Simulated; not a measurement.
Ca2SeS as one 4-atom ordering (P4/mmm) on the rocksalt lattice, relaxed with r2SCAN. The symmetry is P4/mmm (No. 123, tetragonal); a = 4.115 Å, c = 5.820 Å in the conventional setting, 24.64 Å³ an atom. Around S lie 6 Ca at 2.91 Å; around Ca lie 2 S at 2.91 Å and 4 Se at 2.91 Å; around Se lie 6 Ca at 2.91 Å; around Ca lie 2 Se at 2.91 Å and 4 S at 2.91 Å.

The axes x, y and z are those of this cell:
```
CELL_PARAMETERS angstrom
4.11515 0.00000 0.00000
0.00000 4.11515 0.00000
0.00000 0.00000 5.81953
ATOMIC_POSITIONS crystal
S 0.00000 0.00000 0.00000
Ca 0.00000 0.00000 0.50000
Se 0.50000 0.50000 0.50000
Ca 0.50000 0.50000 0.00000
```

Unstrained: PBE gives a direct gap of 2.188 eV at Γ. With r2SCAN the gap is 2.639 eV and direct, at Γ. The HSE06 gap is direct at Γ: 3.179 eV. Meshes: PBE 6×6×4, r2SCAN 6×6×4, HSE06 4×4×4. Strains are changes of length per length. After each strain the atoms were relaxed again with r2SCAN within the symmetry that the strain leaves, so tilts or polar shifts that break it weren't tested; points keep the names that they have in the unstrained zone. Values at 0 K without nuclear motion; spin polarisation is off, and the phase may be a hypothetical one.

(1) Apply uniaxial -3.45 % along z, other directions held. How far does the gap move, against the unstrained cell?

(2) Estimate what biaxial -0.76 % in x and y, z held does to the gap.

Answers

(1) PBE: the gap goes from 2.188 to 2.087 eV (-0.101 eV); with r2SCAN the top three valence levels at Γ, grouped 2+1 from the top over 14 meV, become 1+2 over 19 meV. r2SCAN: the gap goes from 2.639 to 2.531 eV (-0.108 eV). HSE06: the gap goes from 3.179 to 3.076 eV (-0.103 eV). The r2SCAN energy rises by 13.2 meV an atom.

(2) PBE: the gap goes from 2.188 to 2.153 eV (-0.035 eV); with r2SCAN the top three valence levels at Γ, grouped 2+1 from the top over 14 meV, become 2+1 over 21 meV. r2SCAN: the gap goes from 2.639 to 2.604 eV (-0.035 eV). HSE06: the gap goes from 3.179 to 3.143 eV (-0.036 eV). The r2SCAN energy rises by 1.3 meV an atom.

Spin-orbit coupling is left out.

The meshes of the hybrids are coarse, so their gaps aren't converged to the digits shown.

The splittings at Γ are without spin-orbit coupling, which regroups them where it is of like size or larger.

Wall-clock times with 4 atoms in the input: PBE single point (2 runs), 3.2 to 3.5 s each on 4 threads; PBE band structure, 3.5 s on 2 threads; r2SCAN single point (3 runs), 4.8 to 8.3 s each on 2 to 4 threads; PBE relaxation, 7.6 s on 2 threads; r2SCAN relaxation, 14 s on 2 threads; HSE06 single point (3 runs), 70 to 76 s each on 2 to 4 threads. They ran on Arm Neoverse N1 (where recorded). Launch command of the longest: `dft run input.yaml --threads 4 --pin off --max-ram 3686MiB --backend cpu --events-out ev --progress --plain --runs-dir out`. Each time covers all that its run computed. Some hosts were shared, and the program was a development build.
